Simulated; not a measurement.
# The Ga atom: HSE06 and PBE0 against PBE, part 2 of 2

How do the levels and moments change when part of the exchange is made exact, and what does it cost? PBE is run first for comparison.

Plane waves with PAW, scalar-relativistic.

## 4. PBE0

The run with PBE0.

Input file input.yaml:

```yaml
crystal:
  lattice:
    - [14.0, 0.0, 0.0]
    - [0.0, 14.4, 0.0]
    - [0.0, 0.0, 14.8]
  atoms:
    - { symbol: Ga, position: [0.5, 0.5, 0.5], spin: 1.0 }
  symmetry: { detect: false, time_reversal: true }
hamiltonian:
  xc: pbe0
  pseudopotentials:
    kind: paw
    paw:
      Ga: "pseudopotentials/Ga.paw"
basis:
  ecutwfc: 420
  fft_grid_basis: typed
kpoints:
  mp_grid: { grid: [1, 1, 1], shift: [0, 0, 0] }
magnetization:
  spin_polarized: true
scf:
  occupations: { method: fermi_dirac, width: 0.01 }
output:
  write_density: true
  write_potential: true
  elf: true
  volumetric_format: npy
```

Run with:

```console
$ dft run input.yaml --threads 4 --pin off --max-ram 10240MiB --backend cpu --events-out ev --progress --plain --runs-dir out
```

Output:

```text
Warning: RAYON_NUM_THREADS=4 ignored (pool sized by the plan → 4); use --threads N
Engine: dft, aarch64-unknown-linux-gnu
Pseudopotentials: kind: paw
Pseudopotential: Ga, paw, valence charge 13, recommended cutoff 420 eV (normal), <dir>
Functional definition: PBE0
  parameter a = 0.25
  parameter kappa = 0.804
  parameter beta = 0.06672455060314922
  exchange = (1 - a)*pbe_x(kappa = kappa, mu = beta*pi^2/3) + a*exact_x
  correlation = pbe_c(beta = beta)
Crystal: 1 atoms, lattice volume = 2983.680 Å³
Basis set: ecut = 420 eV, 58327 PW (Γ)
Bands: 11, of which v1, the nominal top of the filled ones, is band 7 counted from 1 (6 counted from 0)
Symmetry: 1 space group operations
k-points: 1
Non-local potential: Ga, projectors of the file, l = 0: 2, l = 1: 2, l = 2: 3, l = 3: 1
PAW form: soft (Blöchl's): semilocal exchange-correlation on the pseudo side does not see the compensation charge
PAW frozen core: Ga, regenerated for the run's functional, and the local potential with it (the file was generated under x = pbe(κ = 0.804, μ = 0.2195149727645171), c = pbe(β = 0.06672455060314922))
PAW one-centre angular grid: Ga, 590 points (default); XC on 64 Gauss nodes
Initial density: superposition of atomic densities (neutral atoms: chi_scale 0, normalization atom)
Starting moments: Σ|m| = 1 μB on 1 of 1 site
Initial wavefunctions: pseudopotential atomic-orbital guess
Functional: x = pbe(κ = 0.804, μ = 0.2195149727645171), c = pbe(β = 0.06672455060314922), warm-up for x = 0.75 pbe(κ = 0.804, μ = 0.2195149727645171) + 0.25 exact, c = pbe(β = 0.06672455060314922)
iter 1 solved again at ethr=2.05e-6 eV; its pass at ethr=1.00e-1 eV (dr2=2.66e-4 eV) is discarded
SCF iter   1: F=—  HF=-3780.061104 eV  |F-HF|=—  |Δ(HF+E_count)|=         —  Δρ=8.50e-3 (↑8.50e-3 ↓8.42e-3)  dr2=1.66e-4  dr2_m=1.96e0  M=1.000 μB ∫|m|=1.000 μB  β_m=0.30  ethr=2.05e-6  ⟨swp⟩=20.0  Hψ=236  notcnv=4  reapply=2
preconditioner: auto → none  [insulator: Δε(μ)=6.083 eV  Ē_g=7.394 eV  σ=0.010 eV  W_gap=0.67  n_scr=80 (ndim 8)  ℏωp=1.2 eV  f_vac=0.918  D(μ)=66.67/eV (n_scr^D=420)]
SCF iter   2: F=—  HF=-3780.186582 eV  |F-HF|=—  |Δ(HF+E_count)|=   1.25e-1  Δρ=6.03e-3 (↑6.03e-3 ↓5.98e-3)  dr2=1.01e-4  dr2_m=9.86e-1  M=1.000 μB ∫|m|=1.000 μB  β_m=0.30  ethr=1.28e-6  ⟨swp⟩=5.5  Hψ=92  notcnv=0  defer=4
SCF iter   3: F=—  HF=-3780.251029 eV  |F-HF|=—  |Δ(HF+E_count)|=   6.44e-2  Δρ=4.27e-3 (↑4.27e-3 ↓4.25e-3)  dr2=8.94e-5  dr2_m=4.97e-1  M=1.000 μB ∫|m|=1.000 μB  β_m=1.00  ethr=7.78e-7  ⟨swp⟩=5.0  Hψ=89  notcnv=0  defer=4
SCF iter   4: F=—  HF=-3780.163237 eV  |F-HF|=—  |Δ(HF+E_count)|=   8.78e-2  Δρ=2.88e-4 (↑2.88e-4 ↓1.14e-4)  dr2=4.12e-3  dr2_m=8.68e-4  M=1.000 μB ∫|m|=1.001 μB  β_m=1.00  ethr=6.88e-7  ⟨swp⟩=6.5  Hψ=108  notcnv=0  defer=4
SCF iter   5: F=—  HF=-3780.252552 eV  |F-HF|=—  |Δ(HF+E_count)|=   8.93e-2  Δρ=1.26e-3 (↑1.26e-3 ↓1.13e-4)  dr2=1.16e-1  dr2_m=9.16e-3  M=1.000 μB ∫|m|=1.002 μB  β_m=1.00  ethr=6.88e-7  ⟨swp⟩=6.0  Hψ=97  notcnv=0  defer=3
SCF iter   6: F=—  HF=-3780.350879 eV  |F-HF|=—  |Δ(HF+E_count)|=   9.83e-2  Δρ=1.76e-3 (↑1.76e-3 ↓4.89e-4)  dr2=2.91e-1  dr2_m=1.35e-2  M=1.000 μB ∫|m|=1.011 μB  β_m=1.00  ethr=6.88e-7  ⟨swp⟩=7.0  Hψ=110  notcnv=0  defer=4
SCF iter   7: F=—  HF=-3780.404710 eV  |F-HF|=—  |Δ(HF+E_count)|=   5.38e-2  Δρ=1.48e-3 (↑1.48e-3 ↓7.89e-4)  dr2=2.96e-1  dr2_m=5.61e-3  M=1.000 μB ∫|m|=1.020 μB  β_m=1.00  ethr=6.88e-7  ⟨swp⟩=7.5  Hψ=111  notcnv=0  defer=4
SCF iter   8: F=—  HF=-3780.416138 eV  |F-HF|=—  |Δ(HF+E_count)|=   1.14e-2  Δρ=1.45e-3 (↑1.45e-3 ↓8.36e-4)  dr2=2.98e-1  dr2_m=5.02e-3  M=1.000 μB ∫|m|=1.021 μB  β_m=1.00  ethr=6.88e-7  ⟨swp⟩=6.0  Hψ=78  notcnv=0  defer=3
SCF iter   9: F=—  HF=-3780.423172 eV  |F-HF|=—  |Δ(HF+E_count)|=   7.03e-3  Δρ=1.47e-3 (↑1.47e-3 ↓8.54e-4)  dr2=3.06e-1  dr2_m=5.09e-3  M=1.000 μB ∫|m|=1.021 μB  β_m=1.00  ethr=6.88e-7  ⟨swp⟩=5.5  Hψ=70  notcnv=0  defer=2
SCF iter  10: F=—  HF=-3780.425681 eV  |F-HF|=—  |Δ(HF+E_count)|=   2.51e-3  Δρ=1.47e-3 (↑1.47e-3 ↓8.56e-4)  dr2=3.06e-1  dr2_m=5.06e-3  M=1.000 μB ∫|m|=1.021 μB  β_m=1.00  ethr=6.88e-7  ⟨swp⟩=5.5  Hψ=56  notcnv=0  defer=2
SCF iter  11: F=—  HF=-3780.426121 eV  |F-HF|=—  |Δ(HF+E_count)|=   4.40e-4  Δρ=1.45e-3 (↑1.45e-3 ↓8.49e-4)  dr2=3.01e-1  dr2_m=4.95e-3  M=1.000 μB ∫|m|=1.021 μB  β_m=1.00  ethr=6.88e-7  ⟨swp⟩=5.0  Hψ=57  notcnv=0  defer=2
SCF iter  12: F=—  HF=-3780.429669 eV  |F-HF|=—  |Δ(HF+E_count)|=   3.55e-3  Δρ=1.49e-3 (↑1.49e-3 ↓8.70e-4)  dr2=3.14e-1  dr2_m=5.19e-3  M=1.000 μB ∫|m|=1.021 μB  β_m=1.00  ethr=6.88e-7  ⟨swp⟩=5.0  Hψ=65  notcnv=0  defer=3
SCF iter  13: F=—  HF=-3780.470487 eV  |F-HF|=—  |Δ(HF+E_count)|=   4.08e-2  Δρ=1.92e-3 (↑1.92e-3 ↓1.22e-3)  dr2=5.39e-1  dr2_m=7.47e-3  M=1.000 μB ∫|m|=1.020 μB  β_m=1.00  ethr=6.88e-7  ⟨swp⟩=7.0  Hψ=109  notcnv=0  defer=4
SCF iter  14: F=—  HF=-3780.404084 eV  |F-HF|=—  |Δ(HF+E_count)|=   6.64e-2  Δρ=8.83e-4 (↑8.83e-4 ↓5.37e-4)  dr2=1.23e-1  dr2_m=1.94e-3  M=1.000 μB ∫|m|=1.023 μB  β_m=1.00  ethr=6.88e-7  ⟨swp⟩=8.0  Hψ=121  notcnv=0  defer=4
SCF iter  15: F=—  HF=-3780.394859 eV  |F-HF|=—  |Δ(HF+E_count)|=   9.23e-3  Δρ=1.50e-4 (↑1.50e-4 ↓9.92e-5)  dr2=1.69e-3  dr2_m=6.09e-5  M=1.000 μB ∫|m|=1.024 μB  β_m=1.00  ethr=6.88e-7  ⟨swp⟩=7.5  Hψ=114  notcnv=0  defer=4
SCF iter  16: F=—  HF=-3780.395403 eV  |F-HF|=—  |Δ(HF+E_count)|=   5.44e-4  Δρ=6.89e-5 (↑6.89e-5 ↓5.69e-5)  dr2=5.10e-4  dr2_m=4.76e-6  M=1.000 μB ∫|m|=1.024 μB  β_m=1.00  ethr=6.88e-7  ⟨swp⟩=5.5  Hψ=77  notcnv=0  defer=3
SCF iter  17: F=—  HF=-3780.395697 eV  |F-HF|=—  |Δ(HF+E_count)|=   2.94e-4  Δρ=1.52e-5 (↑1.52e-5 ↓1.26e-5)  dr2=1.67e-5  dr2_m=1.65e-7  M=1.000 μB ∫|m|=1.024 μB  β_m=0.30  ethr=6.88e-7  ⟨swp⟩=5.0  Hψ=67  notcnv=0  defer=4
Mixer restart at iter 17: flushing history
spin-set hold released at iteration 17 (site moments' squared step at or under half its running peak, from the soft ceiling on): the magnetisation degrees of freedom join the quasi-Newton model from the next iteration; the mixer history was flushed
SCF iter  18: F=—  HF=-3780.395707 eV  |F-HF|=—  |Δ(HF+E_count)|=   9.97e-6  Δρ=1.11e-5 (↑1.11e-5 ↓9.40e-6)  dr2=7.32e-6  dr2_m=6.74e-8  M=1.000 μB ∫|m|=1.024 μB  β_m=0.62  ethr=1.28e-7  ⟨swp⟩=4.0  Hψ=50  notcnv=0  defer=4
iter 19 solved again at ethr=4.97e-9 eV; its pass at ethr=5.63e-8 eV (dr2=6.46e-7 eV) is discarded
SCF iter  19: F=-3780.395721 eV  HF=-3780.395723 eV  |F-HF|=2.02e-6  |Δ(HF+E_count)|=   1.53e-5  Δρ=4.73e-6 (↑2.01e-6 ↓4.73e-6)  dr2=6.50e-7  dr2_m=6.78e-8  M=1.000 μB ∫|m|=1.024 μB  ethr=4.97e-9  ⟨swp⟩=3.0  Hψ=107  notcnv=0  defer=3
SCF 1 stopped early in 19 iterations: F = -3780.395721 eV  dr2 = 6.50e-7
Initial density: handed on by an earlier stage of this run
Starting moments: Σ|m| = 1 μB on 1 of 1 site; this step starts from the density that it was given
Initial wavefunctions: those handed on with the density
Functional: x = 0.75 pbe(κ = 0.804, μ = 0.2195149727645171) + 0.25 exact, c = pbe(β = 0.06672455060314922)
Exchange kernel: α = 0.2500, full range, Wigner–Seitz truncation, v(0) = 7101.2511 eV·Å³, q-mesh 1×1×1, nearest image of the exchange supercell L = 14.00 Å, pair-density grid 64×64×64, without the augmentation charges, whose exchange is taken in its separable form (sized by the pseudopotential files, 96×100×100 at the most)
Frozen-core exchange: fock
SCF iter   1: F=—  HF=-3780.846733 eV  |F-HF|=—  |Δ(HF+E_count)|=         —  Δρ=6.00e-4 (↑6.00e-4 ↓5.96e-4)  dr2=1.91e-2  dr2_m=3.95e-5  M=1.000 μB ∫|m|=1.029 μB  β_m=0.30  ethr=5.00e-8  ⟨swp⟩=20.0  Hψ=213  notcnv=3
preconditioner: auto → none  [insulator: Δε(μ)=1.858 eV  Ē_g=2.966 eV  σ=0.010 eV  W_gap=1.00  n_scr=80 (ndim 8)  ℏωp=0.7 eV  f_vac=0.927  D(μ)=0.00/eV (n_scr^D=0)]
SCF iter   2: F=—  HF=-3780.839234 eV  |F-HF|=—  |Δ(HF+E_count)|=   7.50e-3  Δρ=3.61e-4 (↑3.61e-4 ↓3.54e-4)  dr2=5.88e-3  dr2_m=2.80e-5  M=1.000 μB ∫|m|=1.030 μB  β_m=0.44  ethr=5.00e-8  ⟨swp⟩=5.0  Hψ=97  notcnv=0
SCF iter   3: F=—  HF=-3780.838593 eV  |F-HF|=—  |Δ(HF+E_count)|=   6.41e-4  Δρ=4.88e-5 (↑4.88e-5 ↓3.33e-5)  dr2=3.11e-4  dr2_m=4.70e-6  M=1.000 μB ∫|m|=1.032 μB  β_m=0.62  ethr=5.00e-8  ⟨swp⟩=5.0  Hψ=99  notcnv=0
SCF iter   4: F=—  HF=-3780.838134 eV  |F-HF|=—  |Δ(HF+E_count)|=   4.59e-4  Δρ=9.19e-5 (↑9.19e-5 ↓8.84e-5)  dr2=3.99e-4  dr2_m=2.14e-6  M=1.000 μB ∫|m|=1.031 μB  β_m=0.60  ethr=5.00e-8  ⟨swp⟩=5.0  Hψ=85  notcnv=0
SCF iter   5: F=—  HF=-3780.837993 eV  |F-HF|=—  |Δ(HF+E_count)|=   1.41e-4  Δρ=4.34e-5 (↑4.34e-5 ↓4.17e-5)  dr2=9.42e-5  dr2_m=4.66e-7  M=1.000 μB ∫|m|=1.031 μB  β_m=0.71  ethr=5.00e-8  ⟨swp⟩=4.0  Hψ=60  notcnv=0
SCF iter   6: F=—  HF=-3780.837948 eV  |F-HF|=—  |Δ(HF+E_count)|=   4.49e-5  Δρ=9.57e-6 (↑9.57e-6 ↓9.23e-6)  dr2=4.34e-6  dr2_m=3.00e-8  M=1.000 μB ∫|m|=1.032 μB  β_m=0.79  ethr=5.00e-8  ⟨swp⟩=4.0  Hψ=60  notcnv=0
SCF iter   7: F=-3780.837946 eV  HF=-3780.837947 eV  |F-HF|=1.28e-7  |Δ(HF+E_count)|=   1.72e-6  Δρ=1.27e-6 (↑1.27e-6 ↓1.22e-6)  dr2=7.64e-8  dr2_m=8.11e-10  M=1.000 μB ∫|m|=1.032 μB  ethr=3.33e-8  ⟨swp⟩=4.0  Hψ=57  notcnv=0
SCF 2 converged in 7 iterations: F = -3780.837946 eV  dr2 = 7.64e-8
hybrid outer 1: dexx = +4.870e-3 eV, tail = 6.54e-6 eV
Exchange kernel: α = 0.2500, full range, Wigner–Seitz truncation, v(0) = 7101.2511 eV·Å³, q-mesh 1×1×1, nearest image of the exchange supercell L = 14.00 Å, pair-density grid 64×64×64, without the augmentation charges, whose exchange is taken in its separable form (sized by the pseudopotential files, 96×100×100 at the most)
Frozen-core exchange: fock
SCF iter   1: F=—  HF=-3780.837896 eV  |F-HF|=—  |Δ(HF+E_count)|=         —  Δρ=2.29e-6 (↑2.29e-6 ↓1.13e-6)  dr2=2.29e-7  dr2_m=2.17e-8  M=1.000 μB ∫|m|=1.032 μB  β_m=0.30  ethr=2.51e-7  ⟨swp⟩=14.5  Hψ=92  notcnv=0
preconditioner: auto → none  [insulator: Δε(μ)=1.873 eV  Ē_g=2.972 eV  σ=0.010 eV  W_gap=1.00  n_scr=80 (ndim 8)  ℏωp=0.7 eV  f_vac=0.929  D(μ)=0.00/eV (n_scr^D=0)]
SCF iter   2: F=—  HF=-3780.837896 eV  |F-HF|=—  |Δ(HF+E_count)|=   1.66e-7  Δρ=1.63e-6 (↑1.63e-6 ↓5.69e-7)  dr2=1.18e-7  dr2_m=1.67e-8  M=1.000 μB ∫|m|=1.032 μB  β_m=0.47  ethr=1.59e-9  ⟨swp⟩=4.0  Hψ=52  notcnv=0
SCF iter   3: F=-3780.837896 eV  HF=-3780.837896 eV  |F-HF|=2.65e-10  |Δ(HF+E_count)|=   8.07e-9  Δρ=5.93e-7 (↑5.93e-7 ↓3.15e-7)  dr2=1.41e-8  dr2_m=2.75e-9  M=1.000 μB ∫|m|=1.032 μB  ethr=8.93e-10  ⟨swp⟩=3.0  Hψ=38  notcnv=0
SCF 3 converged in 3 iterations: F = -3780.837896 eV  dr2 = 1.41e-8
hybrid outer 2: dexx = +2.210e-7 eV, tail = 3.77e-8 eV, Δε = 1.92e-3 eV (about 1.92e-4 eV left of the loop's levels)
WARN: The output density's exchange-correlation potential varies sharply where the density is thin. Do not read a vacuum level from v_tot or v_xc, or from such a field of the output density. On a cell that repeats whose density bears no net charge and no dipole along the vacuum's axis use v_es (v_loc + v_h of the components); under efield.dipole_correction with no amplitude use v_es + v_field, which holds any external_charges[].barrier, or the levels of the report's work_function block, which leave it out; under a non-zero efield.amplitude the vacuum is tilted and has no level; on a cell that repeats and bears such a dipole with no correction it is tilted too, and efield.dipole_correction with no amplitude gives each side of its ramp a level where efield: is served; in a cell that repeats whose density bears a net charge (total_charge, or a fill off its count) it is curved and has none; of a slab under crystal.periodic whose density bears no net charge use v_es, which has a level on each side, short of where the two are joined; of another it falls or rises all the way out and has none; of a slab beside external_charges read slab_vacuum_level instead, which it has where they leave it neutral. The grid or the basis barely resolves most such structure, and the values can differ between equally converged runs; as a rule a tighter scf.convergence.dr2_threshold does not remove it. Where the density itself ripples (under the LDA too) a higher basis.ecutwfc lessens it. The files hold the spikes' plane waves up to the density's cutoff. Files: v_tot_of_output_density and the like, and their columns of v_z.tsv (output.write_potential); v_xc_of_output_density and the like, and their columns of v_comp_z.tsv (output.write_potential_components). Measured: with its Gaussian average of σ = 0.25 Å subtracted twice, the exchange-correlation potential is over 0.1 eV at 1918 of the grid points where the equally averaged density (valence and model cores) is under 1e-3 e/Å³, and 1.75 eV at the most among them, at an averaged density of 1.2e-4 e/Å³. The input density's (outcome.potential() and, of a run that writes arrays, v_tot and v_xc) is over 0.1 eV, so measured, at 1956 points of its own thin density, 1.75 eV at the most. See output.write_potential in the manual, Limitations
this state was not tested for a lower state beside it, because the functional holds exact exchange (a hybrid, or Hartree-Fock), whose exchange loop this test does not read (fock_operator); the stability check (scf.self_checks: high) cannot read this state: a pseudopotential is PAW: the check reads norm-conserving sets alone
hybrid SCF converged: 2 outer / 10 inner (+19 warm-up), last move |dexx| = 2.21e-7 eV, tail = 3.77e-8 eV
Magnetization: 1.0000 μB (7.0000 up, 6.0000 down)
Absolute magnetization: 1.0384 μB (∫|ρ↑−ρ↓|, with the PAW one-centre terms)
Spin contamination: 0.0035 ħ² per cell (⟨S²⟩ above its minimum at these occupations)
Per-site moments (μB) at R_I (Å): [(0.9997713158814777, 5.775)]
Free energy (F): -3780.837896 eV
Frozen-core exchange: fock
Harris-Foulkes:  -3780.837896 eV  (|F-HF|=2.65e-10)
Internal energy: -3780.837896 eV  (E = F + TS)
E sigma→0 (E₀):  -3780.837896 eV
Fermi energy:    -2.734071 eV
--- Per-component energies (eV) ---
  E_band       = -246.325000
  E_kinetic    = 111.142996
  E_local      = -3763.225171  (includes V_loc(G=0)·N_el)
  E_nonlocal   = 420.858160
  E_hartree    = 1740.655070
  E_xc         = -51.308643
  E_vxc        = -41.772558  (∫ρ·V_xc dr)
  E_exx        = -52.669149  (= α·E_x^exact, valence–valence)
  E_paw        = -1946.733078  (= ΣΔE_a)
  E_vpaw       = -349.296283  (= ΣTr[D̂ρ^β])
  E_aug_tail   = -0.000115  (compensation charges beyond the density's cutoff)
  E_ewald      = -239.619320
  E_core_change = 0.061355  (= ΣΔE_core)
  E_smearing   = -0.000000  (= −TS)
  E_closure    = -0.000000  (closes the sum)
  Σ components = -3780.837896   (vs F -3780.837896, Δ=0.00e0)
--- Band table (eV) ---
  k-point 0 ↑: bands = ["-22.4650", "-22.4650", "-22.2968", "-22.2968", "-22.2369", "-10.0947", "-3.6672", "-1.7941", "-1.7939"]
  k-point 0 ↓: bands = ["-22.4704", "-22.4704", "-22.2204", "-22.2204", "-22.1420", "-9.2790", "-1.4791", "-1.4789", "-0.7982"]
  guard bands above this table: 2 of the run's 11 bands. The solve was not asked for them (output.publish_guard_bands: true or output.eigenvalues: true publishes all)
```

Run time: 15 s. Hardware: 4 threads of Arm Neoverse V2, shared host; peak memory 2.4 GiB.

Density in a lattice plane of the grid's cell (edges 14.00 and 14.80 Å, at 0.500 of the third edge), which holds Ga. It is the smooth density of the valence electrons, not physical close to the nuclei.

Ten even steps from ' ' (0.00 e/Å³) to '@' (52.00 e/Å³):
```
                                            
                                            
                                            
                                            
                                            
                                            
                                            
                                            
                                            
                      @@                    
                                            
                                            
                                            
                                            
                                            
                                            
                                            
                                            
                                            
                                            
```
Columns run along the first of these edges and rows up along the second, over one cell in 22 and 20 even steps from the bottom left corner. Atoms in the plane (fractional): Ga at (0.50, 0.50).

Spin density (up less down) in a lattice plane of the grid's cell (edges 14.00 and 14.80 Å, at 0.500 of the third edge), which holds Ga.

Values in e/Å³, 12 rows by 12 columns:
```
 0.00  0.00  0.00  0.00  0.00  0.00  0.00  0.00  0.00  0.00  0.00  0.00
 0.00  0.00  0.00  0.00  0.00  0.00  0.00  0.00  0.00  0.00  0.00  0.00
 0.00  0.00  0.00  0.00  0.00  0.00  0.00  0.00  0.00  0.00  0.00  0.00
 0.00  0.00  0.00  0.00  0.00  0.00  0.01  0.00  0.00  0.00  0.00  0.00
 0.00  0.00  0.00  0.00  0.00  0.03  0.10  0.03  0.00  0.00  0.00  0.00
 0.00  0.00  0.00  0.00  0.00 -0.01 -0.01 -0.01  0.00  0.00  0.00  0.00
 0.00  0.00  0.00  0.00  0.00  0.03  0.10  0.03  0.00  0.00  0.00  0.00
 0.00  0.00  0.00  0.00  0.00  0.00  0.01  0.00  0.00  0.00  0.00  0.00
 0.00  0.00  0.00  0.00  0.00  0.00  0.00  0.00  0.00  0.00  0.00  0.00
 0.00  0.00  0.00  0.00  0.00  0.00  0.00  0.00  0.00  0.00  0.00  0.00
 0.00  0.00  0.00  0.00  0.00  0.00  0.00  0.00  0.00  0.00  0.00  0.00
 0.00  0.00  0.00  0.00  0.00  0.00  0.00  0.00  0.00  0.00  0.00  0.00
```
Columns run along the first of these edges and rows up along the second, over one cell in 12 and 12 even steps from the bottom left corner. Atoms in the plane (fractional): Ga at (0.50, 0.50).

## 5. The functionals compared

```tsv
functional	gap between levels	Fermi energy (eV)	magnetic state	SCF cycles	exchange loops	CPU time
PBE	0.26 eV	-2.711	total moment 1.00 μB	68	-	6.1 min
HSE06	1.13 eV	-2.725	total moment 1.00 μB	28	2	51 s
PBE0	1.87 eV	-2.734	total moment 1.00 μB	29	2	53 s
```

## 6. What came out

What follows sums up all 2 parts.

```
                                               quantity                 value
                                               PBE: gap               0.26 eV
                                    PBE: magnetic state  total moment 1.00 μB
                                             HSE06: gap               1.13 eV
                                  HSE06: magnetic state  total moment 1.00 μB
                      HSE06: SCF cycles, exchange loops                 28, 2
                       HSE06: CPU time over that of PBE                  0.14
                                              PBE0: gap               1.87 eV
                                   PBE0: magnetic state  total moment 1.00 μB
                       PBE0: SCF cycles, exchange loops                 29, 2
                        PBE0: CPU time over that of PBE                  0.14
HSE06: above the element's usual form (alpha-Ga (Cmce))          2.64 eV/atom
```

**Reading.** The gap goes from 0.26 eV under PBE to 1.13 eV under HSE06. HSE06 took less CPU time than PBE here, which is no rule: the PBE run spent more cycles, searches or output. PBE0 gives a gap of 1.87 eV. The exchange operator of HSE06 was renewed in 2 outer loops. The atom lies 2.64 eV above the element's usual form under HSE06 (from a run of its own). The total energies in the logs cannot be compared from one functional to another.
